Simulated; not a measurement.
input.yaml

```yaml
crystal:
  lattice:
    - [2.5373058005, 0.0, 0.0]
    - [0.0, 2.5373058005, 0.0]
    - [0.0, 0.0, 2.5373058005]
  atoms:
    - { symbol: Rh, position: [0.0, 0.0, 0.0] }
hamiltonian:
  xc: pbe
  pseudopotentials:
    kind: paw_fr
    paw:
      Rh: "pseudopotentials/Rh.paw"
basis:
  ecutwfc: 420
  fft_grid_basis: typed
kpoints:
  mp_grid: { grid: [12, 12, 12], shift: [0, 0, 0] }
magnetization:
  noncollinear: true
  spin_orbit: true
scf:
  occupations: { method: fermi_dirac, width: 0.1 }
```

Output

```
Engine: dft, x86_64-unknown-linux-gnu
Pseudopotentials: kind: paw_fr
Pseudopotential: Rh, paw_fr, valence charge 17, recommended cutoff 420 eV (normal) 
Functional definition: PBE
  parameter kappa = 0.804
  parameter beta = 0.06672455060314922
  exchange = pbe_x(kappa = kappa, mu = beta*pi^2/3)
  correlation = pbe_c(beta = beta)
non-collinear run that drives no moment, with spin-orbit: no starting moment large enough to seed its density (crystal.atoms[].spin), no starting occupations that ask for one, no magnetisation constraint and no magnetic field, so the semilocal B_xc is pinned to zero
Crystal: 1 atoms, lattice volume = 16.335 Å³
Basis set: ecut = 420 eV, 305 PW (Γ)
Bands: 26, of which v1, the nominal top of the filled ones, is band 17 counted from 1 (16 counted from 0)
Symmetry: 48 space group operations + 48 with time reversal
Magnetic group: BNS 221.93 (UNI 1595), of the structure as read, at distance tolerance 2.5e-5 Å
k-points: 84 of 1728
Projection manifold: j_resolved (fully-relativistic pseudo-atomic orbitals)
Non-local potential: Rh, projectors of the file, l = 0: 3, l = 1: 4, l = 2: 4, l = 3: 2
PAW form: soft (Blöchl's): semilocal exchange-correlation on the pseudo side does not see the compensation charge
PAW one-centre angular grid: Rh, 590 points (default); XC on 96 Gauss nodes
Initial density: superposition of atomic densities (chi_scale 0.1, normalization cell)
Initial wavefunctions: pseudopotential atomic-orbital guess
Functional: x = pbe(κ = 0.804, μ = 0.2195149727645171), c = pbe(β = 0.06672455060314922)
SCF iter   1: F=—  HF=-6404.203073 eV  |F-HF|=—  |Δ(HF+E_count)|=         —  Δρ=7.84e-2  dr2=1.01e0  dr2_m=0.00e0 (ungated)  ethr=3.10e-3  |M|=0.00e0 ∫|m|=0.00e0 μB  |m|>n=0.0e0 m-floor=0.0e0 τ_xc=0.0e0  β_m=0.30  ⟨swp⟩=6.8  Hψ=5507  notcnv=0  defer=50
SCF iter   2: F=—  HF=-6404.023289 eV  |F-HF|=—  |Δ(HF+E_count)|=   1.80e-1  Δρ=4.69e-2  dr2=3.61e-1  dr2_m=0.00e0 (ungated)  ethr=3.10e-3  |M|=0.00e0 ∫|m|=0.00e0 μB  |m|>n=0.0e0 m-floor=0.0e0 τ_xc=0.0e0  β_m=0.50  ⟨swp⟩=2.0  Hψ=1638  notcnv=0  defer=222
SCF iter   3: F=—  HF=-6403.927635 eV  |F-HF|=—  |Δ(HF+E_count)|=   9.57e-2  Δρ=9.59e-3  dr2=4.51e-3  dr2_m=0.00e0 (ungated)  ethr=2.12e-3  |M|=0.00e0 ∫|m|=0.00e0 μB  |m|>n=0.0e0 m-floor=0.0e0 τ_xc=0.0e0  β_m=0.72  ⟨swp⟩=2.0  Hψ=1596  notcnv=0  defer=224
SCF iter   4: F=—  HF=-6403.930520 eV  |F-HF|=—  |Δ(HF+E_count)|=   2.89e-3  Δρ=8.58e-4  dr2=5.31e-5  dr2_m=0.00e0 (ungated)  ethr=2.65e-5  |M|=0.00e0 ∫|m|=0.00e0 μB  |m|>n=0.0e0 m-floor=0.0e0 τ_xc=0.0e0  β_m=0.86  ⟨swp⟩=2.5  Hψ=1859  notcnv=0  defer=224
SCF iter   5: F=—  HF=-6403.930537 eV  |F-HF|=—  |Δ(HF+E_count)|=   1.67e-5  Δρ=1.22e-4  dr2=9.51e-7  dr2_m=0.00e0 (ungated)  ethr=3.12e-7  |M|=0.00e0 ∫|m|=0.00e0 μB  |m|>n=0.0e0 m-floor=0.0e0 τ_xc=0.0e0  β_m=0.92  ⟨swp⟩=2.3  Hψ=1567  notcnv=0  defer=224
SCF iter   6: F=-6403.930537 eV  HF=-6403.930537 eV  |F-HF|=5.35e-8  |Δ(HF+E_count)|=   1.14e-7  Δρ=2.25e-5  dr2=7.06e-8  dr2_m=0.00e0 (ungated)  ethr=5.88e-10  |M|=0.00e0 ∫|m|=0.00e0 μB  |m|>n=0.0e0 m-floor=0.0e0 τ_xc=0.0e0  ⟨swp⟩=2.9  Hψ=2421  notcnv=0
SCF 1 converged in 6 iterations: F = -6403.930537 eV  dr2 = 7.06e-8
SCF converged after 6 iterations
Magnetization: |M| = 0.0000 μB,  M = (+0.0000, +0.0000, +0.0000) μB
Absolute magnetization: 0.0000 μB (∫|m|)
  site 0: m = (+0.0000, +0.0000, +0.0000) μB, |m| = 0.0000 μB  (R = 1.05 Å)
Free energy (F): -6403.930537 eV
Harris-Foulkes:  -6403.930537 eV  (|F-HF|=5.35e-8)
Internal energy: -6403.870893 eV  (E = F + TS)
E sigma→0 (E₀):  -6403.900715 eV
Entropy (-TS):   -0.059643 eV (-59.643 meV/atom)
Fermi energy:    18.027532 eV
--- Per-component energies (eV) ---
  E_band       = -152.380855
  E_kinetic    = 573.027531
  E_local      = -1860.737302  (includes V_loc(G=0)·N_el)
  E_nonlocal   = 356.480208
  E_hartree    = 664.212857
  E_xc         = -220.793966
  E_vxc        = -277.047149  (∫ρ·V_xc dr)
  E_paw        = -3589.300488  (= ΣΔE_a)
  E_vpaw       = -272.544210  (= ΣTr[D̂ρ^β])
  E_aug_tail   = 0.000897  (compensation charges beyond the density's cutoff)
  E_ewald      = -2326.760631
  E_smearing   = -0.059643  (= −TS)
  E_closure    = 0.000000  (closes the sum)
  Σ components = -6403.930537   (vs F -6403.930537, Δ=0.00e0)
```

Command:

```sh
dft run input.yaml --threads 1 --pin off --max-ram 3584MiB --backend cpu --events-out ev --progress --plain --runs-dir out
```

On 1 thread of Intel(R) Xeon(R) Platinum 8259CL CPU @ 2.50GHz (Skylake/Cascade Lake) (shared host) this took about 6.2 s of wall time and 5.5 s of CPU time.
